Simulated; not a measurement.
Below is a relaxed structure of ZrTiO4. The cell was found from a structure generator's guess, not taken from experiment.

Computed with DFT PBE, scalar-relativistic, plane waves, PAW. Cutoff 420 eV, Γ-centred mesh, Gaussian smearing, no spin polarisation.

```
CELL_PARAMETERS angstrom
5.47071 -1.97381 0.00000
5.47071 1.97381 0.00000
-2.90935 0.00000 7.35361
ATOMIC_POSITIONS crystal
Zr 0.25303 0.24744 0.38008
Zr 0.24744 0.25303 0.88008
Ti 0.02843 0.97175 0.98459
Ti 0.97175 0.02843 0.48459
O 0.19865 0.19003 0.10145
O 0.19003 0.19865 0.60145
O 0.47115 0.45647 0.48090
O 0.45647 0.47115 0.98090
O 0.03371 0.03788 0.27319
O 0.03788 0.03371 0.77319
O 0.80840 0.80253 0.40473
O 0.80253 0.80840 0.90473
```

Formation energies are uncorrected and refer to the elements' standard structures at the same level (O₂ as a molecule).

Task: What space group does it have?

Result: Cc (No. 9), with Zr and Ti ordered on anatase sites. Conventional cell: a = 10.941 Å, b = 3.948 Å, c = 7.908 Å, β = 111.6°. Around Zr lie 6 O at 2.05–2.18 Å and 4 Ti at 3.14–3.31 Å; around Ti lie 4 O at 1.85–1.99 Å, 2 O at 2.15–2.17 Å and 4 Zr at 3.14–3.31 Å; around O on its first site lie 1 Ti at 1.98 Å and 2 Zr at 2.06 Å; O on its second site is surrounded by 1 Ti at 1.87 Å, 1 Ti at 2.15 Å and 1 Zr at 2.17 Å; 2 more sites not described.

Task: How far does it lie from the elements in energy?

Result: −3.207 eV/atom. A negative formation energy is needed for stability but isn't enough: competing phases decide.

Task: Is it a metal?

Result: No, the gap on the 6×6×4 mesh is 2.71 eV.

The last run used a 6×6×4 mesh (in the run's order of axes) for its 12-atom cell and Gaussian smearing of 0.02 eV. Kohn–Sham gaps at this level usually fall short of measured ones. This cell was reached by moving the atoms of another relaxed cell at random and relaxing again, last within the group found; it had no such test of its own.

Wall times with 12 atoms in the input, where recorded: PBE single point, 24 s; PBE cell relaxation, 79 s. They ran on one thread of Intel Xeon Platinum 8488C (Sapphire Rapids). Launch command: `dft run input.yaml --threads 1 --pin off --max-ram 2560MiB --backend cpu --events-out ev --progress --plain --runs-dir out`. Each time covers all that its run computed. The hosts were shared, and the program was a development build.
